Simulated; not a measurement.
MnCl2:

```
Mn Cl
1.0
     0.00000    3.16372    3.16372
     3.16372    0.00000    3.16372
     3.16372    3.16372    0.00000
Mn Cl
1 2
Direct
  0.00000 0.00000 0.00000
  0.25000 0.25000 0.25000
  0.75000 0.75000 0.75000
```

The cell comes from a database or a generator and needn't be the stable form of this composition.

Base run:

* Program: an electronic-structure code
* Functional: r2SCAN
* Potentials or basis: built-in PAW
* Cutoff: 500 eV
* Density cutoff: 2000 eV
* k mesh: 5 × 5 × 5
* Occupations: gaussian, width 0.05 eV
* Spin: no spin polarisation
* Hubbard terms: Mn d U = 6 eV

Its results: band gap on the k mesh none (metal or under the smearing width); pressure -6.6 GPa.

Task: The run is repeated on the same cell with these changes: spin from no spin polarisation to collinear spin, program default start; hubbard terms from Mn d U = 6 eV to Mn d U = 7 eV. What comes out?

Result: Band gap on the k mesh 3.38 eV, indirect (least direct gap 4.25 eV); pressure 3.1 GPa; net moment 5.00 μB per cell; site moments Mn +4.72; Cl +0.02 μB.

Several settings changed at once, so the effect can't be laid on one alone.

Caveats: the PAW data sets come from PBE, with cores solved anew for the run's functional, which leaves a small shift of forces and pressure; an odd number of electrons without spin polarisation forces a metal (some runs); a magnetic or distorted state may lie lower (some runs); U without spin polarisation on a metal has little footing (some runs); the magnetic or orbital state may not be the lowest (some runs); odd divisions of the mesh miss points on the zone boundary, where band edges often lie, so the gap on the mesh can be too wide (some runs); a cell with one magnetic atom can't hold antiferromagnetic order, which such compounds often take (some runs).

A k mesh can miss the band edges.

Not every run made on this cell is shown here.

Of two timed runs behind this (r2SCAN+U single point; inputs of 3 atoms), the shorter needed 4.9 s of wall time and the longer 5 s, on 2 threads of Arm Neoverse V2. Launch command: `dft run input.yaml --threads 2 --pin off --max-ram 5632MiB --backend cpu --events-out ev --progress --plain --runs-dir out`. The hosts were shared, and the program was a development build.
